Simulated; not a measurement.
LiLaO2, ordered on the rocksalt lattice (R-3m) with 4 atoms a cell, relaxed with r2SCAN. It is trigonal, R-3m (No. 166); conventional cell a = 3.631 Å, c = 15.116 Å, 14.38 Å³ an atom. Around Li lie 6 O at 2.46 Å; around La lie 6 O at 2.43 Å; around O lie 3 La at 2.43 Å and 3 Li at 2.46 Å.

The axes x, y and z are those of this cell:
```
CELL_PARAMETERS angstrom
1.81552 1.04819 5.03883
-1.81552 1.04819 5.03883
0.00000 -2.09638 5.03883
ATOMIC_POSITIONS crystal
Li 0.00000 0.00000 0.00000
La 0.50000 0.50000 0.50000
O 0.24764 0.24764 0.24764
O 0.75236 0.75236 0.75236
```

Unstrained: The PBE gap is indirect, 4.045 eV (L to F), below the direct gap of 4.372 eV at k = (1/4, -3/8, -3/8). The r2SCAN gap is indirect, 4.485 eV (L to F), below the direct gap of 4.838 eV at k = (1/4, -3/8, -3/8). With HSE06 the valence top lies at L and the conduction bottom at F, 5.384 eV higher; the smallest vertical gap, at k = (1/4, -3/8, -3/8), is 5.812 eV. Meshes: PBE 8×8×8, r2SCAN 8×8×8, HSE06 6×6×6. Strains are changes of length per length, and xy shears are angles. After each strain the atoms were relaxed again with r2SCAN in this cell and within any symmetry left, so distortions that break it or need a larger cell weren't tested; points keep the names that they have in the unstrained zone. The cell comes from a prototype generator: it can be a known phase or a hypothetical one. Spin polarisation is off.

Q: Apply xy shear, engineering strain (angle) -1.0 %. How far does the gap move, against the unstrained cell?

A: PBE: the gap goes from 4.045 to 4.021 eV (-0.024 eV). r2SCAN: the gap goes from 4.485 to 4.460 eV (-0.025 eV). HSE06: the gap goes from 5.384 to 5.358 eV (-0.026 eV). The r2SCAN energy rises by 0.2 meV an atom.

Q: Estimate what isotropic -4.0 % on every length does to the gap.

A: PBE: the gap goes from 4.045 to 3.339 eV (-0.706 eV). r2SCAN: the gap goes from 4.485 to 3.761 eV (-0.724 eV). HSE06: the gap goes from 5.384 to 4.641 eV (-0.743 eV). The r2SCAN energy rises by 57.8 meV an atom.

Q: Apply uniaxial +1.5 % along x, other directions held. How far does the gap move, against the unstrained cell?

A: PBE: the gap goes from 4.045 to 4.123 eV (+0.078 eV). r2SCAN: the gap goes from 4.485 to 4.566 eV (+0.081 eV). HSE06: the gap goes from 5.384 to 5.465 eV (+0.081 eV). The r2SCAN energy rises by 1.7 meV an atom.

Spin-orbit coupling is left out.

Where an edge lies off the special points, it is a point of the mesh or the k point where a search put PBE's edge or least direct gap, reused for the other functionals, whose own edges may lie a little apart.

Coordinates of k points refer to the reciprocal vectors of the primitive cell of the runs.

Wall time of the runs with 4 atoms in the input: PBE single point (4 runs), 1.4 to 4.2 s each; r2SCAN single point (4 runs), 3 to 11 s each; HSE06 single point (4 runs), 97 s to 2.7 min each. They ran on 4 threads of Arm Neoverse V1. Launch command: `dft run input.yaml --threads 4 --pin off --max-ram 4608MiB --backend cpu --events-out ev --progress --plain --runs-dir out`. This isn't a like-for-like benchmark. The hosts were shared with other jobs. The program was a development build.
